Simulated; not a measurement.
Level of theory: DFT PBE, scalar-relativistic, plane waves, PAW. Each cell gets a short relaxation within its symmetry: 420 eV, a coarse mesh through Γ, smearing of 0.15 eV, at most 16 steps to 0.08 eV/Å and 0.8 GPa. Magnetic atoms start with parallel moments. Energies are free energies per atom, good to about 0.1 eV/atom between metallic cells, end volumes are rough, and groups of ends are read at 0.1 Å.

Two unrelaxed guesses for VMoS₃:

A.

```xyz
5
Lattice="4.2712 0.0000 0.0000 0.0000 4.2712 0.0000 0.0000 0.0000 5.5559" Properties=species:S:1:pos:R:3 pbc="T T T"
V     2.1356    2.1356    0.2706
Mo    0.0000    0.0000    2.6455
S     0.0000    0.0000    4.7576
S     2.1356    0.0000    1.8358
S     0.0000    2.1356    1.8358
```

B.

```xyz
10
Lattice="3.0500 1.7609 6.0667 -3.0500 1.7609 6.0667 0.0000 -3.5218 6.0667" Properties=species:S:1:pos:R:3 pbc="T T T"
V     0.0000    0.0000    0.0000
V     0.0000    0.0000    9.1000
Mo    0.0000    0.0000    6.0661
Mo    0.0000    0.0000   12.1339
S    -1.0169   -1.7609   10.6173
S     2.0334   -0.0002   10.6173
S    -1.0166    1.7611   10.6173
S     1.0169    1.7609    7.5827
S    -2.0334    0.0002    7.5827
S     1.0166   -1.7611    7.5827
```

Problem. Does the order of the two change on relaxation?

Solution. As given, B is lower by 0.66 eV/atom. Relaxed, B is lower by 0.57 eV/atom, so the order holds. A goes from P4mm at 20.3 Å³/atom to P4mm at 23.3 Å³/atom and gains 0.20 eV/atom. B goes from R-3 at 19.5 Å³/atom to R-3 at 16.5 Å³/atom and gains 0.11 eV/atom. The closest pair in A goes from Mo–S at 2.11 Å to Mo–S at 2.17 Å. The closest pair in B goes from Mo–S and V–S at 2.54 Å to V–S at 2.38 Å. At the end: counting S atoms around Mo and V (those within 1.25 times the shortest such distance or 1.15 times the sum of covalent radii; a plus sign parts nearer from farther groups), A has V 4, Mo 1+4 and B has V 6, Mo 6.

No dispersion correction is applied, so the spacing and binding between layers, chains or molecules are poorly described (P4mm), and this can change margins and order among such cells. No Hubbard U is applied to the 3d shell of V. Other magnetic orders may lie lower.

Cost: of two of the runs behind this (PBE cell relaxation; inputs of 5 to 10 atoms), the shorter needed 39 s of wall time and the longer 94 s, on one thread of Intel Xeon Platinum 8259CL (Skylake/Cascade Lake). Launch command: `dft run input.yaml --threads 1 --pin off --max-ram 2560MiB --backend cpu --events-out ev --progress --plain --runs-dir out`. The hosts were shared, and the program was a development build.
